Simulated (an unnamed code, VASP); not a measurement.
# ZnF2: VASP beside the unnamed code

```xyz
3
Lattice="4.0478 0.2605 0.0000 -0.8389 3.9685 0.0000 0.0000 0.0000 23.8000" Properties=species:S:1:pos:R:3 pbc="T T T"
Zn    1.6045    2.1145    7.0000
F     0.2056    3.1760    7.0000
F     3.0034    1.0531    7.0000
```

Alike in both runs: functional PBE; k mesh 4 × 4 × 1; occupations gaussian, width 0.1 eV; no spin polarisation.

The unnamed code relaxed the structure, and its values are those at the end. VASP's run is a single point on that final structure, the one shown.

|  | VASP | unnamed code |
| --- | --- | --- |
| version | VASP 6.6.1 | unnamed code |
| potentials or method | VASP PAW PBE potentials, release 64 (Zn, F) | scalar-relativistic, plane waves, PAW |
| plane-wave cutoff (eV) | 520 | 420 |
| valence electrons in the cell | 26 | 26 |

|  | VASP | unnamed code | unnamed code less VASP |
| --- | --- | --- | --- |
| gap on the k mesh at the Fermi level (eV) | 3.89 | 3.91 | +0.029 |
| least direct gap on the mesh (eV) | 4.31 | 4.35 | +0.035 |
| rms of the force components (eV/Å) | 0.121 | 0.000 | -0.1203 |

The unnamed code warned: «slab_cell_height_set».

PBE gaps usually lie below the measured ones, often by a third to a half.

Run times:

- unnamed code: 61 s of wall time on 1 thread of an Arm Neoverse V2, started by `dft run input.yaml --threads 1 --pin off --max-ram 2048MiB --backend cpu --events-out ev --progress --plain --runs-dir out`.

Each time is that of a single run on a host shared with other jobs, which can slow it. The unnamed code's time covers its whole relaxation, of 16 steps. The unnamed code was a development build.
